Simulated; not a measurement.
Steps from a short run of molecular dynamics on a 2×2×2 supercell (24 atoms) of PtS₂ (fluorite), relaxed with r2SCAN; forces from PBEsol, 2×2×2 mesh, Fermi-Dirac smearing of 0.026 eV, Langevin thermostat and barostat (NPT), set at 300 K. Spin polarisation is off, nuclei are classical, and the run is far too short for thermal averages. The structure comes from a prototype and may be hypothetical.

Problem. At 54 fs the positions in Å are
```
cell (Å): 0.000 5.881 5.881; 5.881 0.000 5.881; 5.881 5.881 0.000
Pt  -0.015  -0.096  -0.067
S    1.547   1.634   1.459
S    4.395   4.251   4.371
Pt   2.859   3.025  -0.064
S    4.469   4.361   1.359
S    7.346   7.412   4.414
Pt   2.884   0.010   2.876
S    4.458   1.339   4.562
S    7.362   4.558   7.333
Pt   5.839   2.950   2.927
S    7.366   4.579   4.414
S   10.177   7.353   7.419
Pt   0.034   2.895   2.914
S    1.373   4.502   4.260
S    4.427   7.210   7.381
Pt   2.964   5.879   2.948
S    4.285   7.318   4.433
S    7.385  10.474   7.313
Pt   2.932   2.913   5.966
S    4.439   4.297   7.370
S    7.146   7.493  10.316
Pt   5.883   5.946   5.826
S    7.228   7.580   7.226
S   10.155  10.394  10.162
```
What are the forces, and how far does the free energy (smearing included) lie above that of step 0, with the atoms on their sites?

Solution. 5.1 meV an atom; forces in eV/Å:
```
cell (Å), as above: 0.000 5.881 5.881; 5.881 0.000 5.881; 5.881 5.881 0.000
Pt   0.036   0.233   0.139
S   -0.154   0.171   0.189
S   -0.197   0.234  -0.029
Pt   0.045  -0.025   0.073
S   -0.018  -0.334   0.067
S   -0.311   0.456  -0.151
Pt   0.164   0.423   0.183
S   -0.712   0.176  -0.236
S    0.383   0.320  -0.263
Pt  -0.180  -0.052  -0.285
S   -0.573  -0.190  -0.249
S    0.393  -0.521   0.416
Pt  -0.275   0.390  -0.259
S    0.221   0.063   0.303
S    0.145   0.042   0.170
Pt  -0.269   0.057  -0.045
S   -0.010  -0.284   0.122
S    0.021  -0.173  -0.483
Pt   0.294   0.285  -0.360
S    0.153  -0.306  -0.386
S    0.652   0.110  -0.095
Pt  -0.093  -0.105   0.355
S   -0.092  -0.017   0.516
S    0.379  -0.954   0.306
```

Problem. At 60 fs the positions in Å are
```
cell (Å): 0.000 5.875 5.875; 5.875 0.000 5.875; 5.875 5.875 0.000
Pt  -0.021  -0.102  -0.075
S    1.539   1.637   1.470
S    4.359   4.243   4.353
Pt   2.840   3.030  -0.075
S    4.471   4.347   1.343
S    7.334   7.426   4.405
Pt   2.872   0.007   2.867
S    4.428   1.341   4.574
S    7.355   4.576   7.315
Pt   5.828   2.943   2.925
S    7.331   4.602   4.404
S   10.196   7.333   7.435
Pt   0.039   2.891   2.910
S    1.395   4.500   4.248
S    4.420   7.180   7.388
Pt   2.963   5.871   2.942
S    4.265   7.276   4.441
S    7.383  10.467   7.290
Pt   2.928   2.914   5.965
S    4.421   4.266   7.346
S    7.138   7.517  10.289
Pt   5.876   5.948   5.816
S    7.204   7.605   7.213
S   10.132  10.362  10.137
```
What are the forces, and how far does the free energy (smearing included) lie above that of step 0, with the atoms on their sites?

Solution. 1.6 meV an atom; forces in eV/Å:
```
cell (Å), as above: 0.000 5.875 5.875; 5.875 0.000 5.875; 5.875 5.875 0.000
Pt   0.073   0.281   0.166
S   -0.072   0.236   0.035
S   -0.062   0.119  -0.074
Pt   0.109  -0.104   0.119
S   -0.072  -0.402   0.006
S   -0.371   0.407  -0.056
Pt   0.164   0.490   0.240
S   -0.672   0.067  -0.201
S    0.379   0.350  -0.329
Pt  -0.283   0.101  -0.344
S   -0.570  -0.210  -0.337
S    0.281  -0.541   0.382
Pt  -0.357   0.415  -0.276
S   -0.051   0.187   0.280
S    0.209   0.068   0.191
Pt  -0.245   0.056   0.021
S   -0.030  -0.148   0.224
S    0.024  -0.130  -0.488
Pt   0.334   0.301  -0.454
S    0.312  -0.278  -0.339
S    0.646  -0.024   0.063
Pt  -0.127  -0.118   0.346
S   -0.056  -0.138   0.532
S    0.436  -0.984   0.292
```

Problem. At 66 fs the positions in Å are
```
cell (Å): 0.000 5.872 5.872; 5.872 0.000 5.872; 5.872 5.872 0.000
Pt  -0.026  -0.106  -0.085
S    1.535   1.637   1.472
S    4.332   4.236   4.335
Pt   2.825   3.038  -0.085
S    4.474   4.333   1.329
S    7.331   7.452   4.398
Pt   2.860   0.004   2.864
S    4.400   1.350   4.594
S    7.352   4.604   7.298
Pt   5.817   2.939   2.925
S    7.296   4.618   4.394
S   10.219   7.306   7.453
Pt   0.044   2.889   2.906
S    1.418   4.505   4.239
S    4.420   7.160   7.404
Pt   2.959   5.867   2.938
S    4.248   7.245   4.461
S    7.391  10.461   7.276
Pt   2.920   2.916   5.965
S    4.410   4.239   7.314
S    7.139   7.551  10.265
Pt   5.873   5.950   5.807
S    7.187   7.629   7.205
S   10.117  10.329  10.118
```
What are the forces, and how far does the free energy (smearing included) lie above that of step 0, with the atoms on their sites?

Solution. -2.2 meV an atom; forces in eV/Å:
```
cell (Å), as above: 0.000 5.872 5.872; 5.872 0.000 5.872; 5.872 5.872 0.000
Pt   0.104   0.321   0.237
S   -0.047   0.299  -0.055
S   -0.004   0.043  -0.133
Pt   0.219  -0.170   0.174
S   -0.105  -0.428  -0.077
S   -0.455   0.299   0.007
Pt   0.192   0.563   0.286
S   -0.615  -0.098  -0.174
S    0.370   0.334  -0.372
Pt  -0.348   0.252  -0.415
S   -0.537  -0.155  -0.438
S    0.224  -0.518   0.403
Pt  -0.438   0.428  -0.298
S   -0.340   0.292   0.244
S    0.255   0.038   0.251
Pt  -0.177   0.101   0.076
S   -0.053  -0.064   0.255
S   -0.017  -0.061  -0.539
Pt   0.367   0.317  -0.562
S    0.515  -0.241  -0.235
S    0.608  -0.229   0.215
Pt  -0.146  -0.114   0.379
S   -0.038  -0.258   0.526
S    0.465  -0.950   0.247
```

Problem. At 84 fs the positions in Å are
```
cell (Å): 0.000 5.875 5.875; 5.875 0.000 5.875; 5.875 5.875 0.000
Pt  -0.044  -0.120  -0.112
S    1.558   1.653   1.447
S    4.252   4.230   4.300
Pt   2.775   3.077  -0.111
S    4.503   4.277   1.267
S    7.289   7.582   4.411
Pt   2.825  -0.012   2.876
S    4.330   1.384   4.685
S    7.369   4.688   7.212
Pt   5.812   2.950   2.930
S    7.170   4.677   4.359
S   10.317   7.224   7.547
Pt   0.052   2.892   2.890
S    1.443   4.504   4.255
S    4.454   7.160   7.506
Pt   2.958   5.862   2.933
S    4.188   7.222   4.516
S    7.443  10.455   7.237
Pt   2.909   2.919   5.974
S    4.434   4.145   7.248
S    7.202   7.659  10.229
Pt   5.871   5.960   5.798
S    7.170   7.705   7.225
S   10.135  10.238  10.104
```
What are the forces, and how far does the free energy (smearing included) lie above that of step 0, with the atoms on their sites?

Solution. -16.1 meV an atom; forces in eV/Å:
```
cell (Å), as above: 0.000 5.875 5.875; 5.875 0.000 5.875; 5.875 5.875 0.000
Pt   0.113   0.283   0.464
S   -0.093   0.315   0.123
S    0.020  -0.089  -0.450
Pt   0.859  -0.367   0.352
S   -0.226  -0.301  -0.133
S   -0.458  -0.389   0.052
Pt   0.402   0.724   0.374
S   -0.479  -0.638  -0.208
S    0.518   0.275  -0.150
Pt  -0.539   0.540  -0.341
S   -0.172   0.019  -1.020
S    0.200  -0.595   0.394
Pt  -0.565   0.366  -0.219
S   -0.730   0.879  -0.324
S    0.219  -0.464   0.337
Pt  -0.107   0.131   0.332
S   -0.039  -0.242   0.473
S    0.039   0.402  -0.412
Pt   0.197   0.361  -0.769
S    0.909   0.106  -0.010
S    0.112  -0.739   0.264
Pt  -0.308   0.326   0.504
S    0.114  -0.625   0.432
S    0.013  -0.279  -0.067
```

Cost: the PBEsol dynamics run behind this (24 atoms in its input) took 4.8 min of wall time on 4 threads of Arm Neoverse V2, with a peak memory of 2 GiB. The command was `dft run input.yaml --threads 4 --pin off --max-ram 3686MiB --backend cpu --events-out ev --progress --plain --runs-dir out`. The host was shared, so the time is rough. The program was a development build.
